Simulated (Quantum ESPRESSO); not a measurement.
# Grüneisen parameters and expansion of HfO2 (Fm-3m), part 5 of 8

Aim: how the vibrations of HfO2 shift with volume, and the expansion that follows.

Quantum ESPRESSO 7.5; DFT PBEsol, scalar-relativistic, plane waves, GBRV ultrasoft pseudopotentials.

So far. Step 4 (Self-consistent run): On a basis chosen for the relaxed cell the pressure is 0.027 GPa, small enough for phonons. Step 5 (Born charges and dielectric tensor): The Born charges sum to zero within 9.3e-4 e; the rest is removed before use. Acoustic frequencies in this log differ from zero by the error of the sum rule, which ph.x does not impose. This version of ph.x has a suspected fault in its gradient-corrected response, so the tensors carry some doubt.

### Step 6. A displaced supercell

One atom (for the harmonic constants) or a pair of atoms (for the cubic ones) is moved by a few hundredths of an ångström; the forces on all atoms give a column of force constants. The threshold is tight because the forces are small.

System of this step: HfO2. Symmetry: Imm2, No. 44, orthorhombic system. Conventional cell: a = 7.112 Å, b = 10.058 Å, c = 7.112 Å, α = 90.00°, β = 90.00°, γ = 90.00°. Nearest to Hf lie 8 O at 2.16 to 2.19 Å. Hf has 8 O at 2.18 Å nearest. Nearest to Hf lie 8 O at 2.18 Å. O has 4 Hf at 2.16 to 2.18 Å nearest. Farther neighbours and most contacts between anions are not listed.

The input, disp-00001.in:

```
&control
   calculation = 'scf'
   prefix = 'x'
   outdir = './tmp'
   pseudo_dir = './pseudo'
   tprnfor = .true.
   disk_io = 'none'
/
&system
   ibrav = 0
   nat = 24
   ntyp = 2
   ecutwfc = 45.0
   ecutrho = 270.0
   occupations = 'fixed'
   nbnd = 98
/
&electrons
   conv_thr = 1.0d-11
   mixing_beta = 0.7
   electron_maxstep = 100
/
ATOMIC_SPECIES
 Hf    178.4900  Hf.upf
 O      15.9990  O.upf
CELL_PARAMETERS angstrom
     0.000000000    5.028957432    5.028957432
     5.028957432    0.000000000    5.028957432
     5.028957432    5.028957432    0.000000000
ATOMIC_POSITIONS crystal
 Hf     0.002812141   0.000000000   0.000000000
 Hf     0.500000000   0.000000000   0.000000000
 Hf     0.000000000   0.500000000   0.000000000
 Hf     0.500000000   0.500000000   0.000000000
 Hf     0.000000000   0.000000000   0.500000000
 Hf     0.500000000   0.000000000   0.500000000
 Hf     0.000000000   0.500000000   0.500000000
 Hf     0.500000000   0.500000000   0.500000000
 O      0.125000000   0.125000000   0.125000000
 O      0.625000000   0.125000000   0.125000000
 O      0.125000000   0.625000000   0.125000000
 O      0.625000000   0.625000000   0.125000000
 O      0.125000000   0.125000000   0.625000000
 O      0.625000000   0.125000000   0.625000000
 O      0.125000000   0.625000000   0.625000000
 O      0.625000000   0.625000000   0.625000000
 O      0.375000000   0.375000000   0.375000000
 O      0.875000000   0.375000000   0.375000000
 O      0.375000000   0.875000000   0.375000000
 O      0.875000000   0.875000000   0.375000000
 O      0.375000000   0.375000000   0.875000000
 O      0.875000000   0.375000000   0.875000000
 O      0.375000000   0.875000000   0.875000000
 O      0.875000000   0.875000000   0.875000000
K_POINTS automatic
 3 3 3 0 0 0
```

The run is started by

```sh
$ OMP_NUM_THREADS=1 mpirun -n 2 pw.x -nk 2 -in disp-00001.in > disp-00001.out
```

Output:

```text
[banner, memory and clock lines left out]
Program PWSCF v.7.5

     Message from routine setup:
     using ibrav=0 with symmetry is DISCOURAGED, use correct ibrav instead

     G-vector sticks info

     bravais-lattice index     =            0
     lattice parameter (alat)  =      13.4398  a.u.
     unit-cell volume          =    1716.5659 (a.u.)^3
     number of atoms/cell      =           24
     number of atomic types    =            2
     number of electrons       =       192.00
     number of Kohn-Sham states=           98
     kinetic-energy cutoff     =      45.0000  Ry
     charge density cutoff     =     270.0000  Ry
     scf convergence threshold =      1.0E-11
     mixing beta               =       0.7000
     number of iterations used =            8  plain     mixing
     Exchange-correlation= SLA  PW   PSX  PSC
                           (   1   4  10   8   0   0   0)

     celldm(1)=  13.439770  celldm(2)=   0.000000  celldm(3)=   0.000000
     celldm(4)=   0.000000  celldm(5)=   0.000000  celldm(6)=   0.000000

     crystal axes: (cart. coord. in units of alat)
               a(1) = (   0.000000   0.707107   0.707107 )
               a(2) = (   0.707107   0.000000   0.707107 )
               a(3) = (   0.707107   0.707107   0.000000 )

     reciprocal axes: (cart. coord. in units 2 pi/alat)
               b(1) = ( -0.707107  0.707107  0.707107 )
               b(2) = (  0.707107 -0.707107  0.707107 )
               b(3) = (  0.707107  0.707107 -0.707107 )

     PseudoPot. # 1 for Hf read from file:
     ./pseudo/Hf.upf
     Pseudo is Ultrasoft + core correction, Zval = 12.0
     Using radial grid of  921 points,  8 beta functions with:
                l(1) =   0
                l(2) =   0
                l(3) =   0
                l(4) =   1
                l(5) =   1
                l(6) =   2
                l(7) =   2
                l(8) =   3
     Q(r) pseudized with  6 coefficients,  rinner =    1.200   1.200   1.200
                                                       1.200   1.200   1.200
                                                       1.200

     PseudoPot. # 2 for O  read from file:
     ./pseudo/O.upf
     Pseudo is Ultrasoft + core correction, Zval =  6.0
     Using radial grid of  737 points,  5 beta functions with:
                l(1) =   0
                l(2) =   0
                l(3) =   1
                l(4) =   1
                l(5) =   2
     Q(r) pseudized with  8 coefficients,  rinner =    0.900   0.900   0.900
                                                       0.900   0.900

     atomic species   valence    mass     pseudopotential
     Hf               12.00   178.49000     Hf( 1.00)
     O                 6.00    15.99900     O ( 1.00)

      4 Sym. Ops. (no inversion) found

   Cartesian axes

     site n.     atom                  positions (alat units)
         1        Hf     tau(   1) = (   0.0000000   0.0019885   0.0019885  )
         2        Hf     tau(   2) = (   0.0000000   0.3535534   0.3535534  )
         3        Hf     tau(   3) = (   0.3535534   0.0000000   0.3535534  )
         4        Hf     tau(   4) = (   0.3535534   0.3535534   0.7071068  )
         5        Hf     tau(   5) = (   0.3535534   0.3535534   0.0000000  )
         6        Hf     tau(   6) = (   0.3535534   0.7071068   0.3535534  )
         7        Hf     tau(   7) = (   0.7071068   0.3535534   0.3535534  )
         8        Hf     tau(   8) = (   0.7071068   0.7071068   0.7071068  )
         9        O      tau(   9) = (   0.1767767   0.1767767   0.1767767  )
        10        O      tau(  10) = (   0.1767767   0.5303301   0.5303301  )
        11        O      tau(  11) = (   0.5303301   0.1767767   0.5303301  )
        12        O      tau(  12) = (   0.5303301   0.5303301   0.8838835  )
        13        O      tau(  13) = (   0.5303301   0.5303301   0.1767767  )
        14        O      tau(  14) = (   0.5303301   0.8838835   0.5303301  )
        15        O      tau(  15) = (   0.8838835   0.5303301   0.5303301  )
        16        O      tau(  16) = (   0.8838835   0.8838835   0.8838835  )
        17        O      tau(  17) = (   0.5303301   0.5303301   0.5303301  )
        18        O      tau(  18) = (   0.5303301   0.8838835   0.8838835  )
        19        O      tau(  19) = (   0.8838835   0.5303301   0.8838835  )
        20        O      tau(  20) = (   0.8838835   0.8838835   1.2374369  )
        21        O      tau(  21) = (   0.8838835   0.8838835   0.5303301  )
        22        O      tau(  22) = (   0.8838835   1.2374369   0.8838835  )
        23        O      tau(  23) = (   1.2374369   0.8838835   0.8838835  )
        24        O      tau(  24) = (   1.2374369   1.2374369   1.2374369  )

     number of k points=     8
                       cart. coord. in units 2pi/alat
        k(    1) = (   0.0000000   0.0000000   0.0000000), wk =   0.0740741
        k(    2) = (   0.2357023   0.2357023  -0.2357023), wk =   0.2962963
        k(    3) = (   0.4714045   0.0000000  -0.0000000), wk =   0.1481481
        k(    4) = (  -0.0000000  -0.4714045   0.4714045), wk =   0.1481481
        k(    5) = (   0.2357023   0.2357023   0.2357023), wk =   0.2962963
        k(    6) = (  -0.0000000   0.4714045   0.0000000), wk =   0.2962963
        k(    7) = (  -0.4714045  -0.0000000  -0.4714045), wk =   0.5925926
        k(    8) = (   0.0000000   0.4714045   0.4714045), wk =   0.1481481

     Dense  grid:   128421 G-vectors     FFT dimensions: (  72,  72,  72)

     Smooth grid:    70049 G-vectors     FFT dimensions: (  60,  60,  60)

     Initial potential from superposition of free atoms

     starting charge     176.0000, renormalised to     192.0000

     negative rho (up, down):  9.479E-01 0.000E+00
     Starting wfcs are  168 randomized atomic wfcs

     per-process dynamical memory:   192.0 Mb

     Self-consistent Calculation

     iteration #  1     ecut=    45.00 Ry     beta= 0.70
     Davidson diagonalization with overlap
     ethr =  1.00E-02,  avg # of iterations =  2.0

     negative rho (up, down):  8.925E-01 0.000E+00

     total energy              =   -1785.35675469 Ry
     estimated scf accuracy    <       8.36275028 Ry

     iteration #  2     ecut=    45.00 Ry     beta= 0.70
     Davidson diagonalization with overlap
     ethr =  4.36E-03,  avg # of iterations =  3.0

     negative rho (up, down):  9.142E-01 0.000E+00

     total energy              =   -1786.94686488 Ry
     estimated scf accuracy    <       3.61914168 Ry

     iteration #  3     ecut=    45.00 Ry     beta= 0.70
     Davidson diagonalization with overlap
     ethr =  1.88E-03,  avg # of iterations =  2.6

[...]
total energy              =   -1787.85178911 Ry
     estimated scf accuracy    <       0.00000652 Ry

     iteration # 11     ecut=    45.00 Ry     beta= 0.70
     Davidson diagonalization with overlap
     ethr =  3.39E-09,  avg # of iterations =  1.2

     negative rho (up, down):  9.348E-01 0.000E+00

     total energy              =   -1787.85178789 Ry
     estimated scf accuracy    <       0.00000343 Ry

     iteration # 12     ecut=    45.00 Ry     beta= 0.70
     Davidson diagonalization with overlap
     ethr =  1.79E-09,  avg # of iterations =  2.5

     negative rho (up, down):  9.348E-01 0.000E+00

     total energy              =   -1787.85178834 Ry
     estimated scf accuracy    <       0.00000025 Ry

     iteration # 13     ecut=    45.00 Ry     beta= 0.70
     Davidson diagonalization with overlap
     ethr =  1.28E-10,  avg # of iterations =  4.9

     negative rho (up, down):  9.348E-01 0.000E+00

     total energy              =   -1787.85178844 Ry
     estimated scf accuracy    <       0.00000010 Ry

     iteration # 14     ecut=    45.00 Ry     beta= 0.70
     Davidson diagonalization with overlap
     ethr =  5.00E-11,  avg # of iterations =  2.1

     negative rho (up, down):  9.348E-01 0.000E+00

     total energy              =   -1787.85178845 Ry
     estimated scf accuracy    <       0.00000001 Ry

     iteration # 15     ecut=    45.00 Ry     beta= 0.70
     Davidson diagonalization with overlap
     ethr =  6.35E-12,  avg # of iterations =  5.0

     negative rho (up, down):  9.348E-01 0.000E+00

     total energy              =   -1787.85178845 Ry
     estimated scf accuracy    <       0.00000002 Ry

     iteration # 16     ecut=    45.00 Ry     beta= 0.70
     Davidson diagonalization with overlap
     ethr =  6.35E-12,  avg # of iterations =  2.0

     negative rho (up, down):  9.348E-01 0.000E+00

     total energy              =   -1787.85178845 Ry
     estimated scf accuracy    <          5.9E-09 Ry

     iteration # 17     ecut=    45.00 Ry     beta= 0.70
     Davidson diagonalization with overlap
     ethr =  3.05E-12,  avg # of iterations =  4.0

     negative rho (up, down):  9.348E-01 0.000E+00

     total energy              =   -1787.85178845 Ry
     estimated scf accuracy    <          6.6E-10 Ry

     iteration # 18     ecut=    45.00 Ry     beta= 0.70
     Davidson diagonalization with overlap
     ethr =  3.46E-13,  avg # of iterations =  4.0

     negative rho (up, down):  9.348E-01 0.000E+00

     total energy              =   -1787.85178845 Ry
     estimated scf accuracy    <          7.5E-11 Ry

     iteration # 19     ecut=    45.00 Ry     beta= 0.70
     Davidson diagonalization with overlap
     ethr =  1.00E-13,  avg # of iterations =  4.9

     negative rho (up, down):  9.348E-01 0.000E+00

     End of self-consistent calculation

          k = 0.0000 0.0000 0.0000 (  8801 PWs)   bands (ev):

   -48.1662 -48.1498 -48.1498 -48.1498 -48.1493 -48.1443 -48.1443 -48.1439
   -17.2262 -17.2260 -17.2259 -17.1982 -17.1981 -17.1980 -17.1979 -16.8397
   -16.8396 -16.8396 -16.8396 -16.8395 -16.8394 -16.7544 -16.7544 -16.7544
   -16.7544 -16.7544 -16.7543 -16.7543 -16.7541 -16.6965 -16.6964 -16.6964
    -6.0796  -4.7951  -4.7949  -4.7935  -4.7935  -4.2534  -4.2519  -4.2507
    -3.7269  -3.7260  -3.7256  -3.5594  -3.5594  -3.5584  -3.5579  -2.8470
     5.9960   5.9961   5.9964   7.1698   7.1699   7.1701   8.2323   8.2324
     8.2324   8.2330   8.2330   8.2335   8.2337   8.2337   9.1631   9.1634
     9.1635   9.1637   9.1637   9.1640   9.5982   9.5996   9.5998   9.6001
     9.8940   9.8940   9.8944   9.8945  10.8387  10.8394  10.8394  10.8396
    10.8399  10.8399  10.8401  10.8402  11.1353  11.1354  11.1354  11.1355
    11.1358  11.1360  12.0917  12.0922  12.0925  12.7206  12.7206  12.7213
    16.4940  16.4942

          k = 0.2357 0.2357-0.2357 (  8766 PWs)   bands (ev):

   -48.1621 -48.1538 -48.1484 -48.1484 -48.1481 -48.1457 -48.1457 -48.1453
   -17.1594 -17.1592 -17.1590 -17.1502 -17.1499 -17.1497 -17.0802 -16.8858
   -16.8843 -16.8827 -16.8385 -16.8372 -16.8357 -16.8300 -16.8186 -16.8184
   -16.8184 -16.7758 -16.7757 -16.7757 -16.7399 -16.7399 -16.7111 -16.7111
[...]
16.9565  16.9685

          k = 0.4714 0.0000-0.0000 (  8748 PWs)   bands (ev):

[...]
16.9793  17.2042

          k =-0.0000-0.4714 0.4714 (  8736 PWs)   bands (ev):

[...]
17.1161  17.1192

          k = 0.2357 0.2357 0.2357 (  8766 PWs)   bands (ev):

[...]
16.9619  16.9649

          k =-0.0000 0.4714 0.0000 (  8748 PWs)   bands (ev):

[...]
16.9703  16.9789

          k =-0.4714-0.0000-0.4714 (  8736 PWs)   bands (ev):

[...]
17.1164  17.1191

          k = 0.0000 0.4714 0.4714 (  8736 PWs)   bands (ev):

[...]
-5.1751  -4.8997  -4.8990  -4.3395  -4.3333  -4.1929  -4.1896  -4.1851
    -3.9446  -3.9251  -3.8786  -3.8763  -3.8613  -3.6619  -3.6619  -3.5008
     7.1119   7.5429   7.5442   7.5656   7.5663   7.5774   7.6574   7.6589
     7.8935   7.8944   7.9508   7.9547   7.9825   8.0979   8.0982   8.4160
     8.8357   8.8363   8.8749   8.8769   9.0445   9.3837   9.4760   9.4769
     9.7132   9.7160   9.9142  10.0992  10.2554  10.2557  10.5908  10.6765
    10.6781  11.0994  11.1004  11.4583  11.4594  11.4602  11.5831  11.5867
    11.7109  11.7126  11.8205  11.8247  11.9146  11.9152  12.0568  12.1420
    17.1169  17.2712

     highest occupied, lowest unoccupied level (ev):    12.7213   16.4940

!    total energy              =   -1787.85178845 Ry
     estimated scf accuracy    <          1.0E-12 Ry

     The total energy is the sum of the following terms:
     one-electron contribution =    -190.65616132 Ry
     hartree contribution      =     216.51188090 Ry
     xc contribution           =    -719.57604092 Ry
     ewald contribution        =   -1094.13146712 Ry

     convergence has been achieved in  19 iterations

     negative rho (up, down):  9.348E-01 0.000E+00

     Forces acting on atoms (cartesian axes, Ry/au):

     atom    1 type  1   force =    -0.00000000   -0.00851514   -0.00851514
     atom    2 type  1   force =    -0.00000000    0.00504230    0.00504230
     atom    3 type  1   force =     0.00245862   -0.00250054    0.00258295
     atom    4 type  1   force =    -0.00245862    0.00258295   -0.00250054
     atom    5 type  1   force =     0.00245862    0.00258295   -0.00250054
     atom    6 type  1   force =    -0.00245862   -0.00250054    0.00258295
     atom    7 type  1   force =     0.00000000    0.00012434    0.00012434
     atom    8 type  1   force =    -0.00000000   -0.00022499   -0.00022499
     atom    9 type  2   force =    -0.00028261    0.00058701    0.00058701
     atom   10 type  2   force =     0.00046218    0.00038467    0.00038467
     atom   11 type  2   force =     0.00000760    0.00084689    0.00087199
     atom   12 type  2   force =     0.00000748   -0.00054963   -0.00054474
     atom   13 type  2   force =     0.00000760    0.00087199    0.00084689
     atom   14 type  2   force =     0.00000748   -0.00054474   -0.00054963
     atom   15 type  2   force =    -0.00059741    0.00005916    0.00005916
     atom   16 type  2   force =     0.00060502    0.00004897    0.00004897
     atom   17 type  2   force =     0.00059741    0.00005916    0.00005916
     atom   18 type  2   force =    -0.00060502    0.00004897    0.00004897
     atom   19 type  2   force =    -0.00000748   -0.00054963   -0.00054474
     atom   20 type  2   force =    -0.00000760    0.00084689    0.00087199
     atom   21 type  2   force =    -0.00000748   -0.00054474   -0.00054963
     atom   22 type  2   force =    -0.00000760    0.00087199    0.00084689
     atom   23 type  2   force =     0.00028261    0.00058701    0.00058701
     atom   24 type  2   force =    -0.00046218    0.00038467    0.00038467

     Total force =     0.016858     Total SCF correction =     0.000003
     Message from routine punch:
     Nothing written, as per user request (disk_io='none')
```

Elapsed: 4.9 min, on 2 MPI ranks of Arm Neoverse V1, shared host; 9.9 min of CPU time.

This step gave:

| Item | Value |
| --- | --- |
| gap on the k-mesh | 3.773 eV |

Force by atom:

| atom | x (eV/Å) | y (eV/Å) | z (eV/Å) | size |
| --- | --- | --- | --- | --- |
| Hf1 | 0.000 | -0.219 | -0.219 | 0.310 |
| Hf2 | 0.000 | 0.130 | 0.130 | 0.183 |
| Hf3 | 0.063 | -0.064 | 0.066 | 0.112 |
| Hf4 | -0.063 | 0.066 | -0.064 | 0.112 |
| Hf5 | 0.063 | 0.066 | -0.064 | 0.112 |
| Hf6 | -0.063 | -0.064 | 0.066 | 0.112 |
| Hf7 | 0.000 | 0.003 | 0.003 | 0.005 |
| Hf8 | 0.000 | -0.006 | -0.006 | 0.008 |
| O9 | -0.007 | 0.015 | 0.015 | 0.023 |
| O10 | 0.012 | 0.010 | 0.010 | 0.018 |
| O11 | 0.000 | 0.022 | 0.022 | 0.031 |
| O12 | 0.000 | -0.014 | -0.014 | 0.020 |
| O13 | 0.000 | 0.022 | 0.022 | 0.031 |
| O14 | 0.000 | -0.014 | -0.014 | 0.020 |
| O15 | -0.015 | 0.002 | 0.002 | 0.016 |
| O16 | 0.016 | 0.001 | 0.001 | 0.016 |
| O17 | 0.015 | 0.002 | 0.002 | 0.016 |
| O18 | -0.016 | 0.001 | 0.001 | 0.016 |
| O19 | 0.000 | -0.014 | -0.014 | 0.020 |
| O20 | 0.000 | 0.022 | 0.022 | 0.031 |
| O21 | 0.000 | -0.014 | -0.014 | 0.020 |
| O22 | 0.000 | 0.022 | 0.022 | 0.031 |
| O23 | 0.007 | 0.015 | 0.015 | 0.023 |
| O24 | -0.012 | 0.010 | 0.010 | 0.018 |

At this level the gap is 3.77 eV on the k-mesh of the self-consistent run, which can miss the band edges.

### Step 7. A displaced supercell

One atom (for the harmonic constants) or a pair of atoms (for the cubic ones) is moved by a few hundredths of an ångström; the forces on all atoms give a column of force constants. The threshold is tight because the forces are small.

disp-00002.in, as its differences from disp-00001.in of step 6:

```diff
@@ -30,3 +30,3 @@
 ATOMIC_POSITIONS crystal
- Hf     0.002812141   0.000000000   0.000000000
+ Hf     0.000000000   0.000000000   0.000000000
  Hf     0.500000000   0.000000000   0.000000000
@@ -38,3 +38,3 @@
  Hf     0.500000000   0.500000000   0.500000000
- O      0.125000000   0.125000000   0.125000000
+ O      0.127812141   0.125000000   0.125000000
  O      0.625000000   0.125000000   0.125000000
```

The run is started by

```sh
$ OMP_NUM_THREADS=1 mpirun -n 2 pw.x -nk 2 -in disp-00002.in > disp-00002.out
```

Output:

```text
[banner, memory and clock lines left out]
Program PWSCF v.7.5

     Message from routine setup:
     using ibrav=0 with symmetry is DISCOURAGED, use correct ibrav instead

     G-vector sticks info

     bravais-lattice index     =            0
     lattice parameter (alat)  =      13.4398  a.u.
     unit-cell volume          =    1716.5659 (a.u.)^3
     number of atoms/cell      =           24
     number of atomic types    =            2
     number of electrons       =       192.00
[...]
atom    1 type  1   force =    -0.00048543    0.00039052    0.00039052
     atom    2 type  1   force =     0.00025902    0.00057904    0.00057904
     atom    3 type  1   force =     0.00000824    0.00084529    0.00087167
[...]
atom   23 type  2   force =     0.00001638   -0.00049662   -0.00049662
     atom   24 type  2   force =    -0.00002588    0.00160838    0.00160838

     Total force =     0.012376     Total SCF correction =     0.000006
     Message from routine punch:
     Nothing written, as per user request (disk_io='none')
[key lines of the parts left out:]
!    total energy              =   -1787.85181714 Ry
convergence has been achieved in  18 iterations
```

Run time: 5.7 min. Hardware: 2 MPI ranks.

[end of part 5 of 8]

[Logs are printed without paths, hosts, clocks, repeated set-up lines and the standing remarks that a program may print on its own settings, such as how far it seeks lower states.]

[Hosts, paths, dates, database ids (printed as entryN), source tags and the programs' standing remarks are cut or masked in the printed files.]

[A step with changed settings may run another functional than the one named; its input shows which.]

[Of the runs on displaced cells, only some may be shown.]
